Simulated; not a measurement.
Free-standing sheet of LuClO, relaxed with PBE+D3(BJ):

```
Lu O Cl
1.0
     3.69710    0.00000    0.00000
     0.00000    3.69710    0.00000
     0.00000    0.00000   34.00000
Lu O Cl
2 2 2
Direct
  0.00000 0.50000 0.53363
  0.50000 0.00000 0.46637
  0.00000 0.00000 0.50000
  0.50000 0.50000 0.50000
  0.50000 0.00000 0.57757
  0.00000 0.50000 0.42243
```

All runs: unnamed code, plane waves and PAW. First level: PBE+D3(BJ), scalar-relativistic. Plane waves to 420 eV, a k mesh through Γ of 6×6×1 on the computed 6-atom cell and Gaussian smearing (0.02 eV); no spin polarisation. No periodic images along c.

```yaml
Band_gap_on_the_sampled_k_points: 4.58 eV
Least_direct_gap: 4.65 eV
Ionisation_potential_from_the_Kohn-Sham_band_edge: 7.19 eV
Electron_affinity_from_the_Kohn-Sham_band_edge: 2.60 eV
```

Q: What does PBE+D3(BJ) with spin-orbit coupling give at the same atoms (6×6×1 mesh, 420 eV)?

A: Band gap on the sampled k points 4.54 eV; least direct gap 4.59 eV; ionisation potential from the Kohn-Sham band edge 7.16 eV; electron affinity from the Kohn-Sham band edge 2.61 eV.

The sheet is a generated trial structure of the MOX type, which may not exist.

Spin-orbit coupling narrows the gap by 0.04 eV: against the vacuum the valence top moves by +0.03 eV and the conduction bottom by -0.01 eV.

Wall times with 6 atoms in the input: PBE+D3(BJ) single point, 28 s; PBE+D3(BJ) single point with spin-orbit coupling, 3.5 min. They ran on 4 threads of Arm Neoverse V2. The times give a sense of scale, and aren't a controlled comparison. The hosts were shared, and the program was a development build.
